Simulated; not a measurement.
## YB2 in the AlB2-type structure

**The experiment.** The Crystallography Open Database holds a cell as deposited of hexagonal YB2 (space group P6/mmm), temperature not stated (1990): a, c = 3.304, 3.846 Å, 12.12 Å³/atom.

Level of theory: DFT, PBE, scalar-relativistic, no spin polarisation; plane waves to 420 eV with PAW datasets, Γ-centred 12×12×10 mesh, 0.05 eV Gaussian smearing; PAW files: the program's generated set soft_2.

```yaml
crystal:
  lattice:
    - [3.29551, 0.00000, 0.00000]
    - [-1.64776, 2.85400, 0.00000]
    - [0.00000, 0.00000, 3.85832]
  atoms:
    - { symbol: Y, position: [0.00000, 0.00000, 0.00000] }
    - { symbol: B, position: [0.33333, 0.66667, 0.50000] }
    - { symbol: B, position: [0.66667, 0.33333, 0.50000] }
```

The start was a prototype's sites filled with these elements; the Crystallography Open Database holds the compound in this structure.

The geometry was relaxed with PBE and stays fixed; the gap of the first row includes a band path, the others are on their meshes. A negative pressure means that the level wants a smaller cell.

```json
{"level": "PBE", "k-mesh": "12×12×10", "gap (eV)": "metal", "P (GPa)": "0.0", "rough cost (core-min)": "–"}
```

Problem. Give the gap and the pressure for PBEsol (12×12×10).

Solution. Gap zero (metallic), pressure -3.7 GPa; cost of the order of 4 core-seconds.

Problem. And under LDA (12×12×10): gap, pressure?

Solution. Gap zero (metallic), pressure -7.5 GPa; cost roughly 4 core-seconds.

Problem. What do the gap and the pressure become under r²SCAN (12×12×10, 500 eV)?

Solution. Gap zero (metallic), pressure 0.7 GPa; cost about 12 core-seconds.

Problem. What do the gap and the pressure become under PBE with spin–orbit coupling (12×12×10)?

Solution. Gap zero (metallic), pressure 0.0 GPa; cost of the order of 30 core-seconds.

**Why the levels differ.**

To first order a pressure P at this geometry moves the equilibrium volume by ΔV/V ≈ P/B0, with B0 = 165 GPa from PBE's equation of state: r²SCAN 0.67/164.8 = +0.4 %, about 12.1 Å³/atom; PBEsol −3.72/164.8 = −2.3 %, about 11.8 Å³/atom; LDA −7.48/164.8 = −4.5 %, about 11.5 Å³/atom (from 12.10). These are estimates, not relaxations.

The database's cell has 12.12 Å³/atom; among these estimates r²SCAN comes closest, with PBE about as close.

The pressures rise from LDA over PBEsol to PBE. The gradient terms favour an uneven density and so weaken the binding; PBEsol's are smaller than PBE's, and LDA has none.

**Comparison.** The computed cell (3.296, 3.858 Å, 12.10 Å³/atom) differs from the database's by −0.2 % in volume, about −0.1 % in length. Agreement this close is partly luck: the calculation is for a static lattice, the crystal has zero-point motion and thermal expansion, roughly 0.6 to 1.6 % in volume at 300 K (room temperature assumed) by Grüneisen's rule, γ·3k_BT/(B0·V0) with γ of 1 to 2.5.

The cell is a metal with an odd number of electrons, and spin polarisation wasn't tried.

Pressures are a third of the stress tensor's trace; costs are rough, on shared cores (Arm Neoverse V1).

YB2 is metallic at every level, as expected for a diboride with one electron more per formula unit than MgB2. Yttrium donates charge to the graphite-like boron sheets, but the transfer is incomplete: Y 4d states mix with boron π states, leaving broad, partly filled bands rather than a closed-shell ionic solid. Spin–orbit coupling leaves the pressure unchanged to the printed precision, which is reasonable for a 4d metal whose bonding bands are wide compared with the relativistic splittings.

The close match in volume hides two small errors of opposite sign: the computed a is shorter than the deposited value (3.296 against 3.304 Å), while c is longer (3.858 against 3.846 Å). The two axes probe different bonding, a mainly the stiff covalent B–B network and c the contact between the metal and boron layers, so the volume alone is a lenient test. Because the pressures are averaged over directions, they don't show whether another functional would correct this slight distortion of the axial ratio.
